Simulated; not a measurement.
## 7 guesses for Al3BAs2 and where they end

Method: DFT PBE, scalar-relativistic, plane waves, PAW. Settings: cutoff 420 eV, Γ-centred meshes spaced at most about 0.3 Å⁻¹, and about 0.25 Å⁻¹ or finer for metals (2π included), Gaussian smearing. No spin polarisation in the final relaxations.

Each guess was relaxed in cell and atoms at zero pressure, within the symmetry of its start. All energies are static (0 K, no zero-point motion). Coordination counts As or B atoms around Al (for each partner element, those within 1.25 times its shortest distance or 1.15 times the sum of covalent radii, where it is the nearest in units of that sum or under 1.3; the shortest distance is added where it is long for a bond; a slash parts the counts of unlike sites).

```
guess      made from  start group  V start (Å³/atom)  end group  V end (Å³/atom)  coordination at the end  gap on mesh (eV)  E over the lowest end (meV/atom)
    1    random cell        P-4m2               19.2      P-4m2             23.8                   Al 2/4                 0                               393
    2  Tb2FeCo3 type         R-3m               16.9          ?                ?                        ?                 ?                                 ?
    3  Ba2Si3Au type        P-6m2               19.5      P-6m2             17.0        Al 6 from 3.0 Å/9                 0                               612
    4  LaAl3Pd2 type       P6/mmm               17.7     P6/mmm             21.0                     Al 4                 0                               830
    5  Li3LaBi2 type        P-3m1               19.4      P-3m1             16.0                     Al 6                 0                                 0
    6    random cell       P6/mmm               16.3     P6/mmm             29.6                     Al 2                 0                              1134
    7    random cell         P4mm               19.7       P4mm             18.7                   Al 1/6                 0                               375
```

Guess 2 as it starts:

Space group R-3m:H (No. 166). a = 5.344 Å, b = 5.344 Å, c = 12.265 Å, α = 90.00°, β = 90.00°, γ = 120.00°
| atom | site | symmetry | x | y | z |
| --- | --- | --- | --- | --- | --- |
| Al | 9d | .2/m | 0.8333 | 0.1667 | 0.1667 |
| B | 3a | -3m | 0.0000 | 0.0000 | 0.0000 |
| As | 6c | 3m | 0.3333 | 0.6667 | 0.2939 |

Question: Fill in the missing row: what does this guess relax into, and where does it rank?

Answer: It ends in space group R-3m (No. 166), with a = 6.387 Å, c = 8.704 Å, 17.1 Å³/atom and no gap. It lies 236 meV/atom over the lowest end, above guess 5 and below guess 7. Counting As or B atoms around Al, this end has Al 4 and the lowest (guess 5) has Al 6. This end holds As–As pairs (shortest 2.38 Å); in the lowest (guess 5) the shortest As–As distance is 3.52 Å.

```xyz
6
Lattice="3.1934 1.8437 2.9014 -3.1934 1.8437 2.9014 0.0000 -3.6875 2.9014" Properties=species:S:1:pos:R:3 pbc="T T T"
Al   -1.5967    0.9219    1.4507
Al    1.5967    0.9219    1.4507
Al    0.0000   -1.8437    1.4507
B     0.0000    0.0000    0.0000
As    0.0000    0.0000    5.5398
As    0.0000    0.0000    3.1643
```

Energies over the elements count from the elements' standard structures at the same level, with no fitted energy shifts.

Question: Is the lowest end bound against the elements?

Answer: No: its formation energy is +0.06 eV/atom. The separate elements lie lower, so it is unstable against them.

The reference form of As is held partly by dispersion forces, which this level lacks. Cells relaxed within their symmetry can be saddle points. A lower structure may well exist outside this small set. Some candidate types were left out of the draw beforehand, so a known form may be missing.

Time and hardware: 7 of the runs behind this (PBE cell relaxation; inputs of 6 atoms) needed 75 s to 15 min of wall time each (median 2.1 min), on one thread of Intel Xeon at 2.7 GHz. Launch command: `dft run input.yaml --threads 1 --pin off --max-ram 2560MiB --backend cpu --events-out ev --progress --plain --runs-dir out`. The hosts were shared with other jobs. The program was a development build.
